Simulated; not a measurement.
# Equilibrium volume of CsH by functional

```
Cs H
1.0
     0.00000    3.49978    3.49978
     3.49978    0.00000    3.49978
     3.49978    3.49978    0.00000
Cs H
1 1
Direct
  0.00000 0.00000 0.00000
  0.25000 0.25000 0.25000
```

The structure comes from a relaxation in the same program, started in the zincblende type, and has space group F-43m. Whether it is a known phase or the ground state wasn't checked.

Spin–orbit coupling is left out, though it moves levels of the heavy atoms by tenths of an eV or more.

All-electron LAPW, scalar-relativistic.

Settings: a Γ-centred 11×11×11 k mesh, Fermi–Dirac smearing of 0.05 eV, basis error target 0.5 meV/atom, no spin polarisation.

With PBE, a Birch–Murnaghan fit over five volumes gives V0 = 42.88 Å³/atom, B0 = 6.4 GPa and B0′ = 3.57. At the listed cell (42.87 Å³/atom) the functionals give these pressures:

```
functional  P (GPa)
       PBE     0.00
       LDA    -0.86
    PBEsol    -0.40
    r²SCAN    -0.01
```

Q: Taking the stiffness at this cell, B = B0 + B0′P = 6.4 GPa, to hold for all functionals, estimate each one's zero-pressure volume for this shape.

A: Murnaghan's form from the cell, V0 = V (1 − B0′P/B)^(−1/B0′), gives PBEsol 40.53, r²SCAN 42.78 Å³/atom, against 42.88 for PBE; in length, PBEsol -1.9 %, r²SCAN -0.1 % from PBE. Each functional's own stiffness differs, by 20 to 30 % at times, and the shifts of volume are uncertain by as much. LDA lies too far from zero pressure for this estimate.

Q: A second PBEsol run at V/V(cell) = 1.04 gives -0.60 GPa. Use both PBEsol points to improve its estimate.

A: The mean modulus over that step is −ΔP/Δln V = 5 GPa. A Murnaghan curve with the same B0′ through both points has B0 = 7 GPa and V0 = 40.17 Å³/atom, which replaces the first estimate of 40.53.

Q: A second r²SCAN run at V/V(cell) = 1.04 gives -0.25 GPa. Use both r²SCAN points to improve its estimate.

A: The mean modulus over that step is −ΔP/Δln V = 6 GPa. A Murnaghan curve with the same B0′ through both points has B0 = 6 GPa and V0 = 42.78 Å³/atom, which confirms the first estimate of 42.78.

Cost: 10 timed runs behind this (inputs of 2 atoms) needed 7.7 to 19 s of wall time each (median 11 s), on one thread of Intel Xeon Platinum 8259CL (Skylake/Cascade Lake), where recorded. Launch command: `dft run input.yaml --threads 1 --pin off --max-ram 2048MiB --backend cpu --events-out ev --progress --plain --runs-dir out`. Some hosts were shared with other jobs. The program was a development build.
